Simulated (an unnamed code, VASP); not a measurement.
Cu6O: VASP beside the unnamed code

```
Cu O
1.0
     0.00000    3.72707    3.72707
     3.72707    0.00000    3.72707
     3.72707    3.72707    0.00000
Cu O
6 1
Direct
  0.73250 0.26750 0.26750
  0.26750 0.73250 0.73250
  0.26750 0.73250 0.26750
  0.73250 0.26750 0.73250
  0.26750 0.26750 0.73250
  0.73250 0.73250 0.26750
  0.00000 0.00000 0.00000
```

Alike in both runs: task relaxation of cell and atoms; functional PBE; k mesh 10 × 10 × 10; occupations gaussian, width 0.1 eV; no spin polarisation.

|  | VASP | unnamed code |
| --- | --- | --- |
| version | VASP 6.6.1 | unnamed code |
| potentials or method | VASP PAW PBE potentials, release 64 (Cu, O) | scalar-relativistic, plane waves, PAW |
| plane-wave cutoff (eV) | 600 | 420 |
| valence electrons in the cell | 72 | 120 |

The unnamed code gave:

```
gap on the k mesh at the Fermi level, each at its own relaxed structure (eV) : none
relaxed volume (Å³/atom)                                                     : 14.83
relaxed cell length with the largest relative difference (Å)                 : 5.275
```

Task: Which values does VASP return?

Result: gap on the k mesh at the Fermi level, each at its own relaxed structure (eV): none; relaxed volume (Å³/atom): 14.91; relaxed cell length with the largest relative difference (Å): 5.285.

A gap of «none» marks a metal or a gap that the smearing closes. The two sets of potentials don't hold the same shells in valence.

Caveats: the run has no spin polarisation; semilocal functionals often make such compounds metallic where correlation or magnetic order opens a gap, which also shifts bond lengths.

Run times:

|  | VASP | unnamed code |
| --- | --- | --- |
| wall time | not given | 50 s |
| run on | 1 core | 1 thread |
| processor | Intel Xeon 6975P-C (Granite Rapids) | Intel Xeon 6975P-C (Granite Rapids) |
| launch command | `mpirun -np 1 vasp_std > vasp.out` | `dft run input.yaml --threads 1 --pin off --max-ram 2560MiB --backend cpu --events-out ev --progress --plain --runs-dir out` |

Each time is that of a single run on a shared host, so it is rough. The unnamed code's time covers its whole relaxation, of 4 steps. The unnamed code was a development build. These times show the scale of the cost.
